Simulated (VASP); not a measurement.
A run of VASP 6.6.1:

File INCAR:

```
SYSTEM = MoS2
PREC = Accurate
ENCUT = 520
EDIFF = 1E-6
ISMEAR = 0
SIGMA = 0.04
LREAL = .FALSE.
LASPH = .TRUE.
NELM = 100
ALGO = Normal
ISIF = 2
LWAVE = .FALSE.
LCHARG = .FALSE.
LDIPOL = .TRUE.
IDIPOL = 3
DIPOL = 0.5 0.5 0.366
GGA = PS
IVDW = 12
NBANDS = 20
```

KPOINTS

```
Automatic mesh
0
G
  12 12 1
  0 0 0
```

File POSCAR:

```
MoS2
1.0
    3.1461890182      0.0000000000      0.0000000000
   -1.5730945091      2.7246796149      0.0000000000
    0.0000000000      0.0000000000     24.5200000000
S Mo
2 1
Direct
    0.6666666667      0.3333333333      0.3024802967
    0.6666666667      0.3333333333      0.4290824792
    0.3333333333      0.6666666667      0.3658371136
```

Potentials or basis: VASP PAW PBE potentials, release 64 (S, Mo_sv).

Command:

```console
$ cat potpaw_PBE.64/S/POTCAR potpaw_PBE.64/Mo_sv/POTCAR > POTCAR
$ mpirun -np 1 vasp_std > vasp.out
```

Hardware: 1 thread of Intel(R) Xeon(R) 6975P-C (Granite Rapids), with other jobs on the host.

Question: How long does it take, and how much memory?

Answer: It took 56 s on 1 thread of Intel(R) Xeon(R) 6975P-C (Granite Rapids), with other jobs on the host, peak memory 0.35 GiB. Counts: scf iterations 23, k points 19.
